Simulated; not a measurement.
# Structure optimisation: copper, omega (AlB2-type)

Computed with DFT, PBEsol, plane waves (420 eV) with PAW, scalar-relativistic. (PAW data from PBE, frozen cores regenerated.)

k-point mesh 9×9×13, Fermi-Dirac smearing 0.1 eV, no spin polarisation. Cell and atoms relax.

Starting structure:

```yaml
crystal:
  lattice:
    - [4.0562702462, 0.0, 0.0]
    - [-2.0281351231, 3.5128330778, 0.0]
    - [0.0, 0.0, 2.4864936609]
  atoms:
    - { symbol: Cu, position: [0.0, 0.0, 0.0] }
    - { symbol: Cu, position: [0.3333333333, 0.6666666667, 0.5] }
    - { symbol: Cu, position: [0.6666666667, 0.3333333333, 0.5] }
hamiltonian:
  xc: pbesol
  pseudopotentials:
    kind: paw
    paw:
      Cu: "pseudopotentials/Cu.paw"
basis:
  ecutwfc: 420
  fft_grid_basis: typed
kpoints:
  mp_grid: { grid: [9, 9, 13], shift: [0, 0, 0] }
magnetization:
  spin_polarized: false
scf:
  occupations: { method: fermi_dirac, width: 0.1 }
relax:
  max_steps: 60
  f_tol: 0.01
  cell: {}
```

Problem. The pressure at the start is -3.7 GPa. By how much does the volume change?

Solution. From 11.81 to 11.52 Å³ per atom, -2.5 %. The final cell has a = 4.050 Å, c = 2.432 Å (c/a = 0.601).

Problem. How much energy does the relaxation gain?

Solution. 6.0 meV per atom.

Path of the relaxation (the plane waves are chosen anew near the end, which can shift the energy a little):

```csv
step,E − E(final) (meV/atom),V (Å³/atom),P (GPa),max force (eV/Å)
0,5.95,11.810,-3.68,0.000
1,1.53,11.653,-1.81,0.000
2,-0.21,11.497,0.24,0.000
3,-0.23,11.516,-0.01,0.000
4,0.00,11.516,0.00,0.000
```

Run time: the PBEsol relaxation behind this (3 atoms in its input) took 7.1 s of wall time on 2 threads (processor not recorded). The program was a development build.
